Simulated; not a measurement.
# Cu2Se: a single-point run

Wanted: a converged single-point run for Cu2Se, and a check of what comes out. The structure is shown as the input types it. The cell is built on a prototype (antifluorite) and needn't be the phase found in nature.

Program: an electronic-structure code. Level of theory: density functional or hybrid calculation with the settings of its input, plane waves (as first typed). These are calculated values, not measurements.

5 further runs of the same task are left out: 1 for a known fault of the program, 4 that didn't finish.

### Step 1. Starting point

It takes space group Fm-3m (No. 225, cubic). Conventional cell: a = 5.775 Å, b = 5.775 Å, c = 5.775 Å, α = 90.00°, β = 90.00°, γ = 90.00°. Around Se (site symmetry m-3m) lie 8 Cu at 2.50 Å. Around Cu (site symmetry -43m) lie 4 Se at 2.50 Å.

As a file:

```
Se Cu
1.0
     0.00000    2.88748    2.88748
     2.88748    0.00000    2.88748
     2.88748    2.88748    0.00000
Se Cu
1 2
Direct
  0.00000 0.00000 0.00000
  0.25000 0.25000 0.25000
  0.75000 0.75000 0.75000
```

### Step 2. Running it

The input, input.yaml:

```yaml
crystal:
  lattice:
    - [0.0, 2.8874848627, 2.8874848627]
    - [2.8874848627, 0.0, 2.8874848627]
    - [2.8874848627, 2.8874848627, 0.0]
  atoms:
    - { symbol: Se, position: [0.0, 0.0, 0.0] }
    - { symbol: Cu, position: [0.25, 0.25, 0.25] }
    - { symbol: Cu, position: [0.75, 0.75, 0.75] }
kpoints:
  mp_grid: { grid: [2, 4, 6] }
hamiltonian:
  xc: pbe
scf:
  occupations: { method: fermi_dirac, width: 0.02 }
  n_extra_bands: 4
output:
  forces: true
  stress: true
  eigenvalues: true
```

Launch:

```console
> dft run input.yaml --threads 4 --pin off --max-ram 3686MiB --backend cpu --events-out ev --progress --plain --runs-dir out
```

What happens when this is run?

This run ends as converged, with warnings (symmetry narrowed by mesh). Its log warns: «crystal.symmetry: narrowed to the stabiliser of the k-point mesh — unitary ops 48 → 4; excluded 44 operations that carry a point of the 2×4×6 mesh (shift [0, 0 ...»

Look at the input: kpoints.mp_grid.grid is [2, 4, 6]. The mesh has lower symmetry than the crystal, so equivalent directions are sampled differently.

To check: set kpoints.mp_grid.grid to [6, 6, 6].

Time and hardware: of two timed runs behind this (inputs of 3 atoms), the shorter took 1.9 s of wall time and the longer 2 s, on 4 threads (processor not recorded). Among them: PBE single point, 2 s. The program was a development build.
